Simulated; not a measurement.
All numbers below come from an electronic-structure code, DFT PBE, scalar-relativistic, plane waves, PAW. Settings: cutoff 420 eV, Γ-centred meshes spaced at most about 0.3 Å⁻¹, and about 0.25 Å⁻¹ or finer for metals (2π included), Gaussian smearing. No spin polarisation.

Temperature and zero-point effects are left out.

Two relaxed structures of Si3B4:

1.

```cif
data_structure
_symmetry_space_group_name_H-M 'Fm-3m'
_symmetry_Int_Tables_number 225
_cell_length_a 8.7823
_cell_length_b 8.7823
_cell_length_c 8.7823
_cell_angle_alpha 90.000
_cell_angle_beta 90.000
_cell_angle_gamma 90.000
_cell_volume 677.36
loop_
_atom_site_label
_atom_site_type_symbol
_atom_site_symmetry_multiplicity
_atom_site_Wyckoff_symbol
_atom_site_fract_x
_atom_site_fract_y
_atom_site_fract_z
_atom_site_occupancy
Si1 Si 24 d 0.25000 0.00000 0.75000 1
B1 B 32 f 0.10639 0.39361 0.60639 1
```

2.

```cif
data_structure
_symmetry_space_group_name_H-M 'P6/mmm'
_symmetry_Int_Tables_number 191
_cell_length_a 5.2995
_cell_length_b 5.2995
_cell_length_c 3.0876
_cell_angle_alpha 90.000
_cell_angle_beta 90.000
_cell_angle_gamma 120.000
_cell_volume 75.10
loop_
_atom_site_label
_atom_site_type_symbol
_atom_site_symmetry_multiplicity
_atom_site_Wyckoff_symbol
_atom_site_fract_x
_atom_site_fract_y
_atom_site_fract_z
_atom_site_occupancy
Si1 Si 3 f 0.00000 0.50000 0.00000 1
B1 B 2 e 0.00000 0.00000 0.24610 1
B2 B 2 d 0.33333 0.66667 0.50000 1
```

Task: Which is lower in energy, and by how much?

Result: They are level within the accuracy (5 meV/atom apart, with cell 1 the lower in these runs). Cell 1 has space group Fm-3m (No. 225), 12.1 Å³/atom and no gap on its mesh; cell 2 has space group P6/mmm (No. 191), 10.7 Å³/atom and no gap. Counting B atoms around Si (those within 1.25 times the shortest such distance or 1.15 times the sum of covalent radii), cell 1 and cell 2 both have Si 4. Cell 1 holds B–B units of three or more atoms (shortest 1.87 Å); cell 2 holds B–B chains (shortest 1.52 Å). Even the lower one lies +0.75 eV/atom against the reference forms of the elements (uncorrected), so neither is stable at this level. Both come from invented guesses. The lowest form computed isn't among them: it has space group P-43m (No. 215), 16.2 Å³/atom and lies 58 meV/atom below the best shown.

The k mesh leaves some 4 meV/atom of noise in the energy of each metallic cell. Cells relaxed within their symmetry can be saddle points. Some types were kept out of the candidates beforehand, so the set may lack a known form.
